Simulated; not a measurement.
The elements of this relaxed trial crystal are hidden behind letters.

```
lattice vectors (Å)
   6.0267    0.0000    0.0000
   0.0000    6.0267    0.0000
   0.0000    0.0000    6.0267
fractional positions
X 0.2500 0.2500 0.2500
X 0.2500 0.7500 0.7500
X 0.7500 0.7500 0.2500
X 0.7500 0.2500 0.7500
Z 0.0000 0.5000 0.5000
Z 0.0000 0.5000 0.0000
Z 0.5000 0.0000 0.5000
Z 0.0000 0.0000 0.5000
Z 0.5000 0.0000 0.0000
Z 0.5000 0.5000 0.0000
```

These are results of DFT PBE, scalar-relativistic, plane waves, PAW, not measurements. Plane waves to 420 eV, a 6×6×6 mesh through Γ for the 10-atom cell and 0.10 eV Gaussian smearing; no spin polarisation.

* Space group: Pn-3m (No. 224)
* Conventional cell: a = 6.027 Å
* Volume per atom: 21.89 Å³
* Density: 3.57 g/cm³
* Energy over the elements: +0.09 eV/atom
* Gap on the 6×6×6 mesh of the 10-atom cell: 0 eV (a metal)

Energies are uncorrected and count from the elements' standard states at the same level.

**Question.** X is a p-block element of period 4 and Z is a p-block element of period 3. Which elements are they?

**Answer.** X = Ga, Z = S, so the formula is Ga2S3. Density times volume gives a mean mass of 3.57 × 21.89/1.6605 = 47.1 u per atom, and this set has 47.1 u. Among the elements that the hints allow, noble gases aside, only these give it. Around Ga lie 6 S at 2.61 Å; S is surrounded by 4 Ga at 2.61 Å and 4 S at 3.01 Å.

The cell is a metal run without spin; a magnetic state may lie lower. A structure relaxed within its symmetry needn't be a true minimum.

Wall time of the runs with 10 atoms in the input, where recorded: PBE single point, 7.9 s; PBE cell relaxation (2 runs), 31 to 45 s each. They ran on one thread of Arm Neoverse V2. Launch command: `dft run input.yaml --threads 1 --pin off --max-ram 2048MiB --backend cpu --events-out ev --progress --plain --runs-dir out`. The times give a sense of scale, and aren't a controlled comparison. The hosts were shared with other jobs. The program was a development build.
